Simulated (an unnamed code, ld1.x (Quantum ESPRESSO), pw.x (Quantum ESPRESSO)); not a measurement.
**Equation-of-state test of one ultrasoft potential (Sn)**

- Element: Sn
- Generator: ld1.x (Quantum ESPRESSO) 7.5
- Type: ultrasoft
- Functional: PBEsol
- Relativity: scalar-relativistic
- Frozen core: [Kr] 4d10
- Valence charge: 4
- Reference configuration: 5s2 5p2
- Partial waves: 5s (bound): rcut 1.75, rcutus 2.30 bohr; 5s channel at 0.15 Ry: rcut 1.75, rcutus 2.30 bohr; 5p (bound): rcut 2.05, rcutus 2.30 bohr; 5p channel at 1.7 Ry: rcut 2.05, rcutus 2.30 bohr; 5d channel at 0.25 Ry: rc 2.75 bohr
- Local potential: the d channel
- Core correction: Bessel-smoothed model core inside 2.20 bohr
- Augmentation charge: PSQ, inside the norm-conserving radii

Atomic tests: cutoffs needed: 6 Ry and 8 Ry (the cutoffs (Ry, on a coarse ladder) from which the occupation-weighted sum of valence levels, in a spherical-Bessel basis at the reference potential, stays within 10 and 1 mRy of its value at 400 Ry); ghost test: no extra level below or beside the all-electron valence levels (s, p, d, f tested) (spherical-Bessel basis up to 400 Ry, 20 bohr box); largest excitation error: -442 meV (all-electron minus pseudo) for 5s1 5p0, out of 7 test configurations.

Crystal test: bcc Sn in pw.x 7.5, no spin, 12³ k-points, Fermi–Dirac smearing 0.01 Ry, cutoffs 40/320 Ry. The reference is all-electron LAPW (unnamed code) with the same functional, mesh and smearing; V0 and B0 come from Birch–Murnaghan fits to the pressures at five volumes. Errors are pseudo minus all-electron; Δ is the rms difference of the E(V) curves that follow from these fits, minima aligned, over ±6 % about the mean V0. Mesh and smearing are coarse, so the numbers serve the comparison and aren't converged zero-temperature values; the lattice is a test structure that the element need not adopt.

All-electron: a0 = 3.738 Å (V0 = 26.10 Å³/atom), B0 = 55.2 GPa.

Q: How far does the potential miss the all-electron equation of state?

A: mean pressure error (GPa): +1.28; a0 (Å): 3.765; a0 error (%): +0.72; B0 error (%): +1.6; Δ (meV/atom): 7.1. This is a poor potential for the solid. The logarithmic derivative shows an extra or strongly shifted pseudo pole above the reference energy (d near 2.11 Ry).

| V (Å³/atom) | P all-electron (GPa) | P pseudo (GPa) |
| --- | --- | --- |
| 24.912 | 2.89 | 4.55 |
| 25.567 | 1.21 | 2.64 |
| 26.223 | -0.25 | 1.00 |
| 26.879 | -1.50 | -0.42 |
| 27.534 | -2.59 | -1.64 |

Q: At the middle volume, how do free energy and pressure move when the wave cutoff is lowered (ecutrho held at 320 Ry)?

A:

| cutoff (Ry) | shift of F (meV/atom) | shift of P (GPa) |
| --- | --- | --- |
| 18 | +3.2 | -0.04 |
| 24 | +1.2 | +0.01 |
| 32 | +0.2 | +0.00 |

Input at the middle volume:

```
&control
  calculation='scf', prefix='x', pseudo_dir='./', outdir='./tmp', tstress=.true., disk_io='low'
/
&system
  ibrav=0, nat=1, ntyp=1, ecutwfc=40, ecutrho=320, nbnd=9,
  occupations='smearing', smearing='fd', degauss=0.01
/
&electrons
  conv_thr=1e-09, mixing_beta=0.4, electron_maxstep=70
/
ATOMIC_SPECIES
Sn 1.0 Sn.UPF
CELL_PARAMETERS angstrom
  -1.87157597 1.87157597 1.87157597
  1.87157597 -1.87157597 1.87157597
  1.87157597 1.87157597 -1.87157597
ATOMIC_POSITIONS crystal
Sn 0.0000 0.0000 0.0000
K_POINTS automatic
12 12 12 0 0 0
```

```bash
pw.x < Sn.scf.in > Sn.scf.out
```

Lines of the output:

```
Message from routine setup:
     using ibrav=0 with symmetry is DISCOURAGED, use correct ibrav instead
     lattice parameter (alat)  =       6.1259  a.u.
     unit-cell volume          =     176.9616 (a.u.)^3
     number of electrons       =         4.00
     number of Kohn-Sham states=            9
     kinetic-energy cutoff     =      40.0000  Ry
     charge density cutoff     =     320.0000  Ry
     scf convergence threshold =      1.0E-09
     Exchange-correlation= PBESOL
     number of k points=    72  Fermi-Dirac smearing, width (Ry)=  0.0100
     iteration #  1     ecut=    40.00 Ry     beta= 0.40
     total energy              =     -13.06280025 Ry
     estimated scf accuracy    <       0.00205321 Ry
     iteration #  2     ecut=    40.00 Ry     beta= 0.40
     total energy              =     -13.06256846 Ry
     estimated scf accuracy    <       0.00058888 Ry
     iteration #  3     ecut=    40.00 Ry     beta= 0.40
     total energy              =     -13.06261238 Ry
     estimated scf accuracy    <       0.00000246 Ry
     iteration #  4     ecut=    40.00 Ry     beta= 0.40
     total energy              =     -13.06261339 Ry
     estimated scf accuracy    <       0.00000005 Ry
     iteration #  5     ecut=    40.00 Ry     beta= 0.40
     total energy              =     -13.06261340 Ry
     estimated scf accuracy    <       0.00000001 Ry
     iteration #  6     ecut=    40.00 Ry     beta= 0.40
     the Fermi energy is     6.7237 ev
!    total energy              =     -13.06261340 Ry
     estimated scf accuracy    <          1.0E-10 Ry
     smearing contrib. (-TS)   =      -0.00236114 Ry
     The total energy is F=E-TS. E is the sum of the following terms:
     one-electron contribution =       3.70468016 Ry
     hartree contribution      =       0.05067828 Ry
     xc contribution           =      -8.58383411 Ry
     ewald contribution        =      -8.23177659 Ry
     convergence has been achieved in   6 iterations
          total   stress  (Ry/bohr**3)                   (kbar)     P=       10.01
```

The run at the middle volume (72 k-points, 6 iterations) took about 5 s on one core of a shared host (Neoverse-V1, 32 threads, 247 GiB, load 21).
